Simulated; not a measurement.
# KLuS2 (NaFeO2 type): exact exchange against the cheap answer

An exercise on one series of results from a longer session: the logs are not shown, and one member is left open.

Program: an electronic-structure code. Level of theory: DFT at several levels, plane waves, PAW. These are calculated values, not measurements.

1 further run of the same task is left out (set aside as unsound or not needed).

## Starting point

The structure is trigonal, space group R-3m (No. 166). Conventional cell: a = 3.950 Å, b = 3.950 Å, c = 21.856 Å, α = 90.00°, β = 90.00°, γ = 120.00°. K (site symmetry -3m) has 6 S at 3.16 Å as nearest neighbours. Around Lu (site symmetry -3m) lie 6 S at 2.71 Å. S (site symmetry 3m) has 3 Lu at 2.71 Å and 3 K at 3.16 Å as nearest neighbours.

Coordinates:

```xyz
4
Lattice="1.9752 1.1404 7.2852 -1.9752 1.1404 7.2852 0.0000 -2.2808 7.2852" Properties=species:S:1:pos:R:3 pbc="T T T"
K     0.0000    0.0000   10.9278
Lu    0.0000    0.0000    0.0000
S     0.0000    0.0000    5.8241
S     0.0000    0.0000   16.0314
```

An earlier run on this cell at PBE gave 0.93 GPa at 24.615 Å³/atom (8×8×8 mesh), mesh gap 2.30 eV.

The cell stays fixed from here on.

Levels to run, all on a 4×4×4 mesh: PBE; PBE0 form (fraction 1/ε∞); PBE0 form (fraction 0.35); PBE0 form (fraction 0.1); HSE06 + D3(BJ). Hardware: 4 threads of Arm Neoverse V1, shared host.

The first run:

Contents of input.yaml:

```yaml
crystal:
  lattice:
    - [1.9752001156, 1.1403823184, 7.2851742907]
    - [-1.9752001156, 1.1403823184, 7.2851742907]
    - [0.0, -2.2807646369, 7.2851742907]
  atoms:
    - { symbol: K, position: [0.5, 0.5, 0.5] }
    - { symbol: Lu, position: [0.0, 0.0, 0.0] }
    - { symbol: S, position: [0.2664824156, 0.2664824156, 0.2664824156] }
    - { symbol: S, position: [0.7335175844, 0.7335175844, 0.7335175844] }
basis:
  ecutwfc: 420
  ecutrho_ratio: 4
kpoints:
  mp_grid: { grid: [4, 4, 4] }
hamiltonian:
  xc: pbe
scf:
  occupations: { method: gaussian, width: 0.05 }
output:
  forces: true
  stress: true
  eigenvalues: true
  populations: true
  hubbard: { sites: [{ species: Lu, l: f }] }
  write_density: true
  write_potential: true
  elf: true
  volumetric_format: npy
```

The run is started by

```console
$ dft run input.yaml --threads 4 --pin off --max-ram 6144MiB --backend cpu --events-out ev --progress --plain --runs-dir out
```

Among the steps run: PBE; PBE0 form (fraction 1/ε∞); PBE0 form (fraction 0.35); PBE0 form (fraction 0.1); HSE06 + D3(BJ).

One table of the session follows, with a row left open; its other results are not shown here.

| level | gap on the mesh (eV) |
| --- | --- |
| PBE | 2.29 |
| PBE0 form (fraction 1/ε∞) | ? |
| PBE0 form (fraction 0.35) | 4.71 |
| PBE0 form (fraction 0.1) | 2.97 |
| HSE06 + D3(BJ) | 3.30 |

**Question.** Estimate the row for PBE0 form (fraction 1/ε∞).

The run gave: gap on the mesh (eV): 3.68. In the column «gap on the mesh (eV)» it lies between HSE06 + D3(BJ) (3.30) and PBE0 form (fraction 0.35) (4.71).

Changes count from PBE. Times are on 4 threads of Arm Neoverse V1, shared host; the hybrid runs also made densities of states.

Against 2.29 eV at PBE, the runs with exact exchange give 2.97 (PBE0 form (fraction 0.1)) to 4.71 eV (PBE0 form (fraction 0.35)). The pressure spans -2.0 to 1.0 GPa, negative where a level wants a smaller cell on this coarse mesh, whose own error is in all of them. Levels with a dispersion term owe part of their pull to it. The median run with exact exchange took 24 times the CPU time of the cheap one. Gaps are over this coarse mesh alone, and total energies of different levels can't be compared. The program warned that the SCF threshold is loose for the stress of this hybrid run. Spin–orbit coupling is left out, though the cell holds Lu; it splits the 4f levels.

Limits of these values: Warnings in the runs' records: stress exchange threshold loose, stress scf threshold loose.

Timing: 6 timed runs behind this (inputs of 4 atoms) took 1.3 to 87 s of wall time each (median 27 s), on 4 threads of Arm Neoverse V1. Among them: PBE single point, 1.3 s; PBE fixed-volume relaxation, 13 s. Each time covers all that its run computed. The machines were shared with other jobs. The program was a development build.
